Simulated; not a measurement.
**Structure search for Li3Y**

The calculation used an electronic-structure code, DFT PBE, scalar-relativistic, plane waves, PAW. All cells share a 420 eV cutoff and Γ-centred k meshes spaced at most about 0.3 Å⁻¹ (about 0.25 or finer for metals, 2π included). No spin polarisation.

The zero of energy is the elements' standard structures at the same level; no fitted shifts are applied.

All energies are static (0 K, no zero-point motion). Larger cells and other orderings weren't all tried, so the list isn't exhaustive. The k mesh leaves some 4 meV/atom of noise in the energy of each metallic cell.

Invented guesses and database cells were relaxed alike, and ends that match in structure were merged. ΔE counts from the first row. Coordination counts all near atoms (those within 1.25 times the shortest distance at each site; a plus sign parts nearer from farther groups). The ends were matched against large subsets of the Crystallography Open Database and the Materials Project, so a missing match doesn't prove that a structure is unreported.

```tsv
#	reached from	type and space group	atoms	Å³/atom	coordination	ΔE (meV/atom)	gap on mesh (eV)	in databases
1	YCd3 type (Cmcm)	Cmcm (No. 63)	8	23.5	Li 12, Y 12+2	0	0.00	no match
2	A15 type (Pm-3n)	A15, Pm-3n (No. 223)	8	22.1	Li 2+12, Y 12	59	0.00	no match
3	LaPr3 type (I4/mmm) distorted into a subgroup, changed on relaxing	TiAl3 (D0_22), I4/mmm (No. 139)	4	23.1	Li 12, Y 12	75	0.00	no match
4	a Materials Project cell	Ni3Sn (D0_19), P6_3/mmc (No. 194)	8	23.4	Li 12, Y 12	77	0.00	Materials Project
5	Cu3Au (L1_2) type (Pm-3m)	Cu3Au (L1_2), Pm-3m (No. 221)	4	24.6	Li 12, Y 12	137	0.00	no match
```

The lowest: Space group Cmcm (No. 63), orthorhombic, a = 10.318 Å, b = 10.565 Å, c = 3.448 Å. Li on a site of symmetry m2m has 6 Li at 2.79–2.95 Å, 2 Y at 3.22 Å and 4 Li at 3.37–3.45 Å; Li on a site of symmetry m is surrounded by 9 Li at 2.95–3.45 Å, 2 Y at 3.27 Å, 1 Y at 3.49 Å and 1 Y at 3.89 Å; around Y lie 6 Li at 3.22–3.27 Å, 4 Y at 3.40–3.45 Å, 2 Li at 3.49 Å and 2 Li at 3.89 Å. Its energy over the elements is +0.10 eV/atom. The separate elements lie lower, so it is unstable against them. It is an invented cell; the lowest one relaxed from a database has the Ni3Sn (D0_19) type, space group P6_3/mmc (No. 194) and lies 77 meV/atom higher.

```
CELL_PARAMETERS angstrom
5.15907 -5.28272 0.00000
5.15907 5.28272 0.00000
0.00000 0.00000 3.44767
ATOMIC_POSITIONS crystal
Li 0.10393 0.89607 0.25000
Li 0.89607 0.10393 0.75000
Li 0.11088 0.35227 0.25000
Li 0.88912 0.64773 0.75000
Li 0.35227 0.11088 0.75000
Li 0.64773 0.88912 0.25000
Y 0.63846 0.36153 0.25000
Y 0.36153 0.63846 0.75000
```

The second: Space group Pm-3n (No. 223), cubic, a = 5.612 Å. Around Li lie 2 Li at 2.81 Å, 4 Y at 3.14 Å and 8 Li at 3.44 Å; Y is surrounded by 12 Li at 3.14 Å. Counting all near atoms, the first has Li 12, Y 12+2 and the second has Li 2+12, Y 12. Cells relaxed within their symmetry can be saddle points. Some candidate types were left out of the draw beforehand, so a known form may be missing.
